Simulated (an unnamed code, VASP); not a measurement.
SiC in VASP and in the unnamed code

```xyz
2
Lattice="3.0785 0.0000 0.0000 -1.5393 2.6661 0.0000 0.0000 0.0000 28.0000" Properties=species:S:1:pos:R:3 pbc="T T T"
C     0.0000    1.7774   14.0000
Si    1.5393    0.8887   14.0000
```

The cell was built by a generator and needn't be a form met in nature.

Alike in both runs: functional r2SCAN; k mesh 9 × 9 × 1; occupations gaussian, width 0.02 eV; no spin polarisation.

The unnamed code relaxed the structure, and its values are those at the end. VASP's run is a single point on that final structure, the one shown.

```csv
,VASP,unnamed code
version,VASP 6.6.1,unnamed code
potentials or method,"VASP PAW PBE potentials, release 64 (C, Si)","scalar-relativistic, plane waves, PAW"
plane-wave cutoff (eV),520,500
valence electrons in the cell,8,8
```

VASP gave:

| Quantity | Value |
| --- | --- |
| gap on the k mesh at the Fermi level (eV) | 2.90 |
| least direct gap on the mesh (eV) | 2.90 |

Which values does the unnamed code return?

gap on the k mesh at the Fermi level (eV): 2.92; least direct gap on the mesh (eV): 2.92.

With one functional, cell and mesh, what is left measures potentials, basis and numerics. The unnamed code warned: «structure_snapped_to_symmetry».

Caveats: the PAW data sets were made with another functional, which shifts forces and pressure a little (VASP). r2SCAN opens gaps a little over a GGA but as a rule still falls short of measured ones.

Run times:

|  | VASP | unnamed code |
| --- | --- | --- |
| wall time | not given | 21 s |
| run on | 1 core | 1 thread |
| processor | Intel Xeon Platinum 8488C (Sapphire Rapids) | Arm Neoverse V1 |
| launch command | `mpirun -np 1 vasp_std > vasp.out` | `dft run input.yaml --threads 1 --pin off --max-ram 3072MiB --backend cpu --events-out ev --progress --plain --runs-dir out` |

Each run was timed once on a shared host, so it is rough. The unnamed code's time covers its whole relaxation, of 2 steps. The unnamed code was a development build. These times show the scale of the cost.
